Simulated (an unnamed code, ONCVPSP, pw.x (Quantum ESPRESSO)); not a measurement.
## iodine (I): does the ONCV potential hold in the solid?

- Element: iodine
- Generator: ONCVPSP 4.0.1
- Type: optimised norm-conserving Vanderbilt (ONCV)
- Functional: PBE
- Relativity: scalar-relativistic
- Frozen core: [Ar] 3d10
- Valence charge: 25
- Reference configuration: 4s2 4p6 4d10 5s2 5p5
- Partial waves: 4s+5s: rc 1.25 bohr, ncon 3, nbas 6, qcut 12.6 1/bohr, 2 projectors; 4p+5p: rc 1.40 bohr, ncon 5, nbas 9, qcut 11.7 1/bohr, 2 projectors; 4d: rc 0.95 bohr, ncon 4, nbas 8, qcut 11.7 1/bohr, local
- Local potential: the d channel
- Core correction: Teter function fitted to the true core (icmod 2), fcfact 0.2

Crystal test: sc I in pw.x 7.5, no spin, 10³ k-points, Fermi–Dirac smearing 0.01 Ry, cutoffs 155/620 Ry. The reference is all-electron LAPW (unnamed code) with the same functional, mesh and smearing; V0 and B0 come from Birch–Murnaghan fits to the pressures at five volumes. Errors are pseudo minus all-electron; Δ is the rms difference of the E(V) curves that follow from these fits, minima aligned, over ±6 % about the mean V0. Mesh and smearing are coarse, so the numbers serve the comparison and aren't converged zero-temperature values; the lattice is a test structure that the element need not adopt.

```json
{"V (Å³/atom)": "39.919", "P all-electron (GPa)": "1.25", "P pseudo (GPa)": "1.31"}
{"V (Å³/atom)": "40.969", "P all-electron (GPa)": "0.58", "P pseudo (GPa)": "0.65"}
{"V (Å³/atom)": "42.020", "P all-electron (GPa)": "0.01", "P pseudo (GPa)": "0.08"}
{"V (Å³/atom)": "43.071", "P all-electron (GPa)": "-0.47", "P pseudo (GPa)": "-0.40"}
{"V (Å³/atom)": "44.121", "P all-electron (GPa)": "-0.87", "P pseudo (GPa)": "-0.80"}
```

All-electron: a0 = 3.477 Å (V0 = 42.04 Å³/atom), B0 = 20.8 GPa.

Pseudopotential: mean pressure error (GPa): +0.07; a0 (Å): 3.481; a0 error (%): +0.11; B0 error (%): -2.2; Δ (meV/atom): 0.6.

Question: At the middle volume, how do free energy and pressure move when the wave cutoff is lowered (ecutrho kept at four times it)?

Answer:

```csv
cutoff (Ry),shift of F (meV/atom),shift of P (GPa)
70,+15463.2,-220.24
93,+2109.4,-47.05
124,+66.3,-2.86
```

The run at the middle volume (56 k-points, 7 iterations) took about 77 s on one core of a shared host (Intel(R) Xeon(R) Platinum 8488C, 192 threads, 1488 GiB, load 60).
